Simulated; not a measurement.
All numbers below come from DFT PBE, scalar-relativistic, plane waves, PAW. Settings: cutoff 420 eV, Γ-centred meshes spaced at most about 0.3 Å⁻¹, and about 0.25 Å⁻¹ or finer for metals (2π included), Gaussian smearing. No spin polarisation.

All energies are static (0 K, no zero-point motion).

Two relaxed structures of Tl₂Te₂S:

A.

```xyz
10
Lattice="4.7290 0.0000 0.0000 -2.3645 4.0954 0.0000 0.0000 0.0000 18.5058" Properties=species:S:1:pos:R:3 pbc="T T T"
Tl    0.0000    0.0000   12.2617
Tl    0.0000    0.0000    6.2440
Tl    0.0000    0.0000    3.0089
Tl    0.0000    0.0000   15.4969
Te    2.3645    1.3651    0.4804
Te    0.0000    2.7303   18.0254
Te    0.0000    2.7303    9.7333
Te    2.3645    1.3651    8.7725
S     2.3645    1.3651   13.8793
S     0.0000    2.7303    4.6264
```

B.

```xyz
5
Lattice="4.7642 0.0000 0.0000 -2.3821 4.1259 0.0000 0.0000 0.0000 10.2325" Properties=species:S:1:pos:R:3 pbc="T T T"
Tl    0.0000    2.7506    1.4161
Tl    2.3821    1.3753    8.8163
Te    0.0000    2.7506    5.5828
Te    2.3821    1.3753    4.6497
S     0.0000    0.0000    0.0000
```

Question: Which is lower in energy, and by how much?

Answer: B is lower, by 19 meV/atom. A has space group P6_3/mmc (No. 194), 35.8 Å³/atom and no gap on its mesh; B has space group P-3m1 (No. 164), 40.2 Å³/atom and no gap. Counting Te or Tl atoms around S (for each partner element, those within 1.25 times its shortest distance or 1.15 times the sum of covalent radii, where it is the nearest in units of that sum or under 1.3; the shortest distance is added where it is long for a bond), A has S 6 from 3.2 Å and B has S 6 from 3.1 Å. A and B both hold Te–Te nets. In A, Tl has 3 S at 3.17 Å, 1 Tl at 3.24 Å and 3 Te at 3.72 Å; around Te lie 3 Te at 2.89 Å and 3 Tl at 3.72 Å; S has 6 Tl at 3.17 Å. In B, Tl is surrounded by 3 S at 3.09 Å; Te is surrounded by 3 Te at 2.90 Å; S has 6 Tl at 3.09 Å. Both come from invented guesses. The lowest form computed isn't among them: it has space group P1 (No. 1), 40.0 Å³/atom and lies 62 meV/atom below the best shown.

The k mesh leaves some 4 meV/atom of noise in the energy of each metallic cell. No dispersion correction is applied, so the spacing and binding between layers, chains or molecules are poorly described (P-3m1), and this can change margins and order among such cells. Spin–orbit coupling, which can matter for Te and Tl, is left out. Cells relaxed within their symmetry can be saddle points. Some structure types and database cells were kept out of the candidates from the start, so a known form may be missing.
